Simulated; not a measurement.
# Ta started on a B site in zincblende BN, 64 atoms, charge 0

These are results of DFT, PBEsol, PAW, plane waves, not measurements.

Command:

```sh
dft run in.yaml --threads 7 --pin off --max-ram 13300MiB --runs-dir r --events-out ev --progress --plain
```

The input less its lattice and atoms:

```yaml
crystal:
  symmetry: { detect: false }
kpoints:
  mp_grid: { grid: [1, 1, 1], shift: [0.25, 0.25, 0.25] }
hamiltonian:
  xc: pbesol
scf:
  occupations: { method: fermi_dirac, width: 0.01 }
relax:
  f_tol: 0.03
  max_steps: 80
  escape_saddle: false
  adjacent_minimum: "off"
output:
  forces: true
  eigenvalues: true
  populations: true
```

Start:

```
B Ta N
1.0
     7.21159    0.00000    0.00000
     0.00000    7.21159    0.00000
     0.00000    0.00000    7.21159
B Ta N
31 1 32
Direct
  0.00266 0.00261 0.00405
  0.99826 0.00067 0.50288
  0.00487 0.49549 0.99435
  0.00173 0.49907 0.50452
  0.49993 0.00152 0.00281
  0.49580 0.99377 0.50033
  0.49868 0.50023 0.00342
  0.25185 0.24809 0.00328
  0.25221 0.24958 0.49132
  0.25156 0.74894 0.00176
  0.24655 0.75273 0.49577
  0.75199 0.25166 0.99950
  0.74344 0.24734 0.50108
  0.75387 0.75374 0.00109
  0.74657 0.75670 0.49899
  0.24818 0.00207 0.25052
  0.24929 0.00163 0.74944
  0.25718 0.49934 0.24767
  0.24726 0.50377 0.75117
  0.75180 0.00194 0.25144
  0.74699 0.00026 0.74741
  0.75512 0.49419 0.25297
  0.75071 0.49656 0.74611
  0.00217 0.25346 0.25270
  0.00357 0.25056 0.75186
  0.00036 0.74742 0.24681
  0.00351 0.75044 0.75256
  0.49402 0.25211 0.24996
  0.49891 0.25191 0.75116
  0.50531 0.75083 0.25487
  0.49979 0.75582 0.75395
  0.50137 0.49479 0.50236
  0.11990 0.12274 0.12329
  0.12558 0.12509 0.62299
  0.12399 0.62727 0.12573
  0.12323 0.62819 0.62668
  0.62728 0.12213 0.12584
  0.62850 0.12329 0.62461
  0.63210 0.63028 0.12644
  0.62323 0.62233 0.62262
  0.37689 0.37834 0.12756
  0.37725 0.37338 0.62248
  0.37671 0.87502 0.12213
  0.37881 0.87563 0.62528
  0.87417 0.37406 0.12423
  0.87182 0.37728 0.62086
  0.87173 0.87065 0.12561
  0.87547 0.87355 0.62414
  0.37733 0.12405 0.37482
  0.36994 0.12228 0.87527
  0.37413 0.62732 0.37533
  0.37513 0.62561 0.87769
  0.87936 0.12542 0.37303
  0.87460 0.12521 0.87526
  0.87523 0.62987 0.37271
  0.87265 0.62229 0.87409
  0.12180 0.37448 0.37633
  0.13083 0.37061 0.87763
  0.12400 0.87422 0.37854
  0.12854 0.87904 0.87196
  0.62814 0.37614 0.37920
  0.62679 0.37511 0.87605
  0.62822 0.87836 0.37573
  0.62542 0.87854 0.87654
```

Steps:

```tsv
step	energy less the first (eV)	largest force component (eV/Å)
start	0.000	18.497
1	-15.044	6.269
2	-18.106	3.144
3	-18.509	3.245
4	-18.692	1.025
5	-18.724	0.152
6	-18.727	0.058
7	-18.727	0.025
```

A structure on the way, about -18.11 eV from the start:

```xyz
64
Lattice="7.2116 0.0000 0.0000 0.0000 7.2116 0.0000 0.0000 0.0000 7.2116" Properties=species:S:1:pos:R:3 pbc="T T T"
B     0.0035    0.0050    0.0014
B     0.0040    7.2115    3.6021
B     0.0075    3.6049    7.2109
B     7.2007    3.6085    3.6008
B     3.6093    0.0050    0.0147
B     3.6045    7.2096    3.5989
B     3.6092    3.6104    7.1887
B     1.7926    1.7933    0.0062
B     1.7639    1.7693    3.5959
B     1.7962    5.4152    0.0006
B     1.7454    5.4577    3.5766
B     5.4118    1.7999    7.2064
B     5.4625    1.7277    3.5781
B     5.4193    5.4174    0.0099
B     5.4583    5.4766    3.6071
B     1.7941    0.0005    1.7918
B     1.7890    7.2105    5.4077
B     1.7886    3.6143    1.7644
B     1.7167    3.6006    5.4518
B     5.4133    0.0027    1.7925
B     5.4171    0.0122    5.4094
B     5.4371    3.5863    1.7571
B     5.4933    3.6204    5.4605
B     0.0078    1.8037    1.7938
B     7.2087    1.7933    5.4068
B     7.2109    5.4031    1.7870
B     0.0126    5.4215    5.4136
B     3.6115    1.7977    1.7719
B     3.5902    1.7207    5.4579
B     3.6081    5.4292    1.7672
B     3.6225    5.5052    5.4691
Ta    3.6899    3.5608    3.8147
N     0.8980    0.9014    0.8990
N     0.8787    0.8792    4.4995
N     0.8784    4.5141    0.8772
N     0.8887    4.5154    4.5029
N     4.5094    0.8875    0.8857
N     4.5165    0.8900    4.5014
N     4.5131    4.5090    0.8892
N     4.7025    4.7161    4.6880
N     2.7096    2.7153    0.8936
N     2.5160    2.5118    4.6793
N     2.7054    6.3335    0.8822
N     2.7092    6.3274    4.5017
N     6.3362    2.7026    0.8757
N     6.3183    2.7049    4.5025
N     6.3111    6.3071    0.8971
N     6.3460    6.3434    4.5075
N     2.7106    0.9120    2.7009
N     2.6939    0.8667    6.3447
N     2.5629    4.6365    2.5513
N     2.7038    4.5133    6.3056
N     6.3521    0.8709    2.6890
N     6.3135    0.9068    6.3095
N     6.3135    4.5110    2.6992
N     6.3462    4.5131    6.3382
N     0.8989    2.7107    2.6997
N     0.8760    2.6967    6.3438
N     0.8812    6.3349    2.6968
N     0.9072    6.3192    6.3075
N     4.6706    2.5550    2.5556
N     4.5098    2.7047    6.3034
N     4.5114    6.3220    2.7031
N     4.5185    6.3548    6.3484
```

End:

```
B Ta N
1.0
     7.21159    0.00000    0.00000
     0.00000    7.21159    0.00000
     0.00000    0.00000    7.21159
B Ta N
31 1 32
Direct
  0.00040 0.00015 0.99961
  0.00015 0.99987 0.49875
  0.00034 0.50031 0.00240
  0.00042 0.50043 0.49804
  0.50060 0.00010 0.00241
  0.50070 0.00016 0.49804
  0.50053 0.50027 0.99734
  0.24904 0.24879 0.00081
  0.23957 0.23933 0.50119
  0.24945 0.75096 0.99861
  0.24982 0.75126 0.49523
  0.75122 0.24919 0.99859
  0.75154 0.24954 0.49519
  0.75180 0.75155 0.00051
  0.76029 0.76005 0.50069
  0.24952 0.00037 0.24899
  0.24838 0.99863 0.74977
  0.24883 0.50233 0.24312
  0.23671 0.49844 0.75632
  0.75130 0.00043 0.24893
  0.75235 0.00108 0.74969
  0.75246 0.49854 0.24302
  0.76329 0.50281 0.75574
  0.00063 0.24925 0.24899
  0.99889 0.24811 0.74979
  0.00067 0.75103 0.24894
  0.00133 0.75208 0.74968
  0.50263 0.24851 0.24307
  0.49869 0.23642 0.75632
  0.49883 0.75215 0.24304
  0.50308 0.76304 0.75577
  0.49811 0.49758 0.53975
  0.12545 0.12518 0.12498
  0.11938 0.11910 0.62483
  0.12357 0.62573 0.12224
  0.12310 0.62593 0.62375
  0.62602 0.12331 0.12222
  0.62619 0.12286 0.62374
  0.62588 0.62559 0.12153
  0.65922 0.65907 0.65322
  0.37584 0.37555 0.12180
  0.33968 0.33947 0.65650
  0.37543 0.87794 0.12217
  0.37565 0.87804 0.62396
  0.87821 0.37514 0.12215
  0.87828 0.37539 0.62394
  0.87609 0.87583 0.12475
  0.88106 0.88079 0.62478
  0.37571 0.12589 0.37468
  0.37498 0.11892 0.88061
  0.36129 0.64154 0.35190
  0.37635 0.62475 0.87141
  0.87871 0.12278 0.37443
  0.87547 0.12544 0.87473
  0.87596 0.62593 0.37409
  0.88158 0.62622 0.88016
  0.12614 0.37543 0.37467
  0.11914 0.37471 0.88063
  0.12307 0.87842 0.37444
  0.12569 0.87521 0.87473
  0.64192 0.36088 0.35178
  0.62499 0.37611 0.87136
  0.62623 0.87572 0.37407
  0.62648 0.88136 0.88021
```

The calculation finished and met its thresholds.

Time: 24 s of wall time on 7 threads of a Neoverse-V2 processor, on a host shared with other runs; peak host memory 0.92 GiB.

How much energy did the relaxation gain, and which atom moved most?

18.73 eV in 7 steps, from a start with small random displacements; atom 42 (N) moved 0.44 Å, the median atom 0.04 Å (drift of the whole cell removed).

The one k point has no symmetry partners, which can distort the end along one axis.
